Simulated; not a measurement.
# CuBiSCl2 (element-swapped structure, charge +1): how the settings move a single-point run

Question: which choices in the input matter for CuBiSCl2 (element-swapped structure, charge +1)?

Computed with an electronic-structure code (reference: DFT PBE, plane waves, PAW, scalar-relativistic, no spin polarisation, unless a step's input says otherwise).

1 further run of the same task is left out (set aside as unsound or not needed).

## Step 1: The starting structure

The structure is orthorhombic, space group Cmcm (No. 63). The conventional cell has a = 3.914 Å, b = 13.513 Å, c = 8.696 Å, α = 90.00°, β = 90.00°, γ = 90.00°. Cl (site symmetry m) has 3 Bi at 2.80 to 3.14 Å and 2 Cu at 2.93 Å as nearest neighbours. Bi (site symmetry m2m) is surrounded by 2 S at 2.61 Å and 6 Cl at 2.80 to 3.14 Å. Around Cu (site symmetry 2/m) lie 2 S at 2.43 Å and 4 Cl at 2.93 Å. Around S (site symmetry m2m) lie 2 Cu at 2.43 Å and 2 Bi at 2.61 Å.

Coordinates:

```
CELL_PARAMETERS angstrom
3.91351 0.00000 0.00000
1.95676 -6.75675 0.00000
0.00000 0.00000 -8.69626
ATOMIC_POSITIONS crystal
Cl 0.34378 0.31244 0.43785
Cl 0.65622 0.68756 0.93785
Cl 0.65622 0.68756 0.56215
Cl 0.34378 0.31244 0.06215
Bi 0.29152 0.41696 0.75000
Bi 0.70848 0.58304 0.25000
Cu 0.00000 0.00000 0.50000
Cu 0.00000 0.00000 0.00000
S 0.91903 0.16194 0.75000
S 0.08097 0.83806 0.25000
```

## Step 2: Baseline

The input, input.yaml:

```yaml
crystal:
  lattice:
    - [3.913512, 0.0, 0.0]
    - [1.956756, -6.756746, 0.0]
    - [0.0, 0.0, -8.696255]
  atoms:
    - { symbol: Cl, position: [0.34378, 0.31244, 0.43785] }
    - { symbol: Cl, position: [0.65622, 0.68756, 0.93785] }
    - { symbol: Cl, position: [0.65622, 0.68756, 0.56215] }
    - { symbol: Cl, position: [0.34378, 0.31244, 0.06215] }
    - { symbol: Bi, position: [0.29152, 0.41696, 0.75] }
    - { symbol: Bi, position: [0.70848, 0.58304, 0.25] }
    - { symbol: Cu, position: [0.0, 0.0, 0.5] }
    - { symbol: Cu, position: [0.0, 0.0, 0.0] }
    - { symbol: S, position: [0.91903, 0.16194, 0.75] }
    - { symbol: S, position: [0.08097, 0.83806, 0.25] }
  symmetry: { tolerance: 0.0003 }
kpoints:
  mp_grid: { grid: [5, 5, 2], shift: [0, 0, 0] }
magnetization:
  spin_polarized: false
scf:
  occupations: { method: fermi_dirac, width: 0.0593 }
hamiltonian:
  pseudopotentials: { kind: paw }
  xc: pbe
total_charge: 1
basis:
  ecutwfc: 420
output:
  forces: true
  stress: true
  eigenvalues: true
```

On the command line:

```sh
$ dft run input.yaml --threads 1 --pin off --max-ram 2560MiB --backend cpu --events-out ev --progress --plain --runs-dir out
```

## Step 3: Changed: chi_scale 0.1

input.yaml, as its differences from that of step 2:

```diff
@@ -23,2 +23,3 @@
   occupations: { method: fermi_dirac, width: 0.0593 }
+  initial_density: { chi_scale: 0.1 }
 hamiltonian:
@@ -33 +34,5 @@
   eigenvalues: true
+  write_density: true
+  write_potential: true
+  elf: true
+  volumetric_format: npy
```

## Step 4: Changing settings: chi_scale 0.0

input.yaml, as its differences from that of step 2:

```diff
@@ -23,2 +23,3 @@
   occupations: { method: fermi_dirac, width: 0.0593 }
+  initial_density: { chi_scale: 0.0 }
 hamiltonian:
```

## Step 5: Variant: symmetry.detect false, n_extra_bands 8, tolerance left out

input.yaml, as its differences from that of step 2:

```diff
@@ -16,3 +16,3 @@
     - { symbol: S, position: [0.08097, 0.83806, 0.25] }
-  symmetry: { tolerance: 0.0003 }
+  symmetry: { detect: false }
 kpoints:
@@ -23,2 +23,3 @@
   occupations: { method: fermi_dirac, width: 0.0593 }
+  n_extra_bands: 8
 hamiltonian:
```

Q: Predict the outcome of this session. Wanted: for each run, ending; energy change; pressure; gap; force.

The runs gave:

| run | ending | energy change | pressure (GPa) | gap (eV) | force (eV/Å) | cycles | time |
| --- | --- | --- | --- | --- | --- | --- | --- |
| reference | converged | 0 | 0.0 | 0.00 | 1.85 | 11 | 21 s |
| 1: chi_scale 0.1 | converged | 0.0 meV/atom | 0.0 | 0.00 | 1.85 | 14 | 24 s |
| 2: chi_scale 0.0 | converged | 0.0 meV/atom | 0.0 | 0.00 | 1.85 | 12 | 22 s |
| 3: symmetry.detect false, n_extra_bands 8, tolerance left out | converged | 0.0 meV/atom | 0.0 | 0.00 | 1.85 | 11 | 32 s |

Times don't compare one to one where runs were asked for different outputs or read a saved state (see the inputs); cycles may leave out searches for a lower state.

Residual by cycle in the longest SCF loop of each run; runs are numbered as in the table. The quantity is the density residual dr2, in eV.

| cycle | reference | run 1 | run 2 | run 3 |
| --- | --- | --- | --- | --- |
| 1 | 5.26 | 40.4 | 6.03 | 5.25 |
| 2 | 1.4 | 1.6e3 | 3.5 | 1.4 |
| 3 | 1.25 | 26.7 | 0.0837 | 1.24 |
| 5 | 0.0613 | 0.9 | 0.217 | 0.0597 |
| 6 | 0.00846 | 0.061 | 0.0744 | 0.00857 |
| 7 | 0.00167 | 0.0135 | 7.2e-4 | 0.00162 |
| 8 | 9.4e-6 | 0.00719 | 1.2e-4 | 9.9e-6 |
| 9 | 1.0e-6 | 0.00493 | 7.0e-6 | 1.3e-6 |
| 10 | 1.8e-7 | 2.8e-5 | 2.3e-6 | 2.2e-7 |
| 12 | - | 1.8e-6 | 4.5e-8 | - |
| 13 | - | 1.2e-7 | - | - |
| 14 | - | 4.9e-9 | - | - |

What this shows: Of the converged runs whose energies compare with the reference's, none moves it noticeably.

The reference has limits of its own: it is run without spin, though an odd electron count or open d shells could carry moments; its mesh is coarse for a cell with so small a gap or none; the charged cell sits in a uniform background, which enters energy and pressure; the cell is far from equilibrium (forces up to 1.8 eV/Å), so its values aren't those of the relaxed material; the structure is made up and not relaxed.

Time and hardware: 4 timed runs behind this (inputs of 10 atoms) needed 21 to 32 s of wall time each, on one thread (processor not recorded). The program was a development build.
